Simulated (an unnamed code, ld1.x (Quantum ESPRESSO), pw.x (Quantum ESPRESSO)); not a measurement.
# From atom to crystal: RRKJ potential for Ru

| Item | Value |
| --- | --- |
| Element | Ru (Z = 44) |
| Generator | ld1.x (Quantum ESPRESSO) 7.5 |
| Type | norm-conserving RRKJ (Kleinman–Bylander form) |
| Functional | PBE |
| Relativity | scalar-relativistic |
| Frozen core | [Kr] |
| Valence charge | 8 |
| Reference configuration | 4d7 5s1 5p0 |
| Partial waves | 5s (bound): rc 2.70 bohr; 5p (bound, empty): rc 3.30 bohr; 4d (bound): rc 2.05 bohr |
| Local potential | the d channel |
| Core correction | none |
| rho0 | 0.001 |

Crystal test: sc Ru in pw.x 7.5, no spin, 13³ k-points, Fermi–Dirac smearing 0.01 Ry, cutoffs 60/240 Ry. The reference is all-electron LAPW (unnamed code) with the same functional, mesh and smearing; V0 and B0 come from Birch–Murnaghan fits to the pressures at five volumes. Errors are pseudo minus all-electron; Δ is the rms difference of the E(V) curves that follow from these fits, minima aligned, over ±6 % about the mean V0. Mesh and smearing are coarse, so the numbers serve the comparison and aren't converged zero-temperature values; the lattice is a test structure that the element need not adopt.

```
V (Å³/atom)  P all-electron (GPa)  P pseudo (GPa)
     15.074                 12.76           80.88
     15.470                  5.99           72.52
     15.867                  0.13           64.93
     16.264                 -4.94           58.00
     16.660                 -9.32           51.68
```

All-electron: a0 = 2.513 Å (V0 = 15.88 Å³/atom), B0 = 217.0 GPa.

Pseudopotential: mean pressure error (GPa): +64.68. The pressure does not cross zero within the volumes sampled, so no fit is given. The largest radius (3.30 bohr) exceeds half the bond length (2.37 bohr), so the spheres overlap, which is one possible source of error among others. This is a poor potential for the solid. Note: ghost states, extra bound levels that the all-electron valence spectrum of the same l lacks: s at -81.3 eV, p at -24.5 eV. A true bound ghost makes a file unfit for plane-wave use. Atomic configuration tests: 1 of 7 tests not solved or not reliable.

Q: At the middle volume, how do free energy and pressure move when the wave cutoff is lowered (ecutrho kept at four times it)?

A:

| cutoff (Ry) | shift of F (meV/atom) | shift of P (GPa) |
| --- | --- | --- |
| 27 | +2241.8 | -102.14 |
| 36 | +299.7 | -9.27 |
| 48 | +102.3 | +0.03 |

The run at the middle volume (84 k-points, 25 iterations) took about 18 s on one core of a shared host (Neoverse-V1, 32 threads, 247 GiB, load 17).
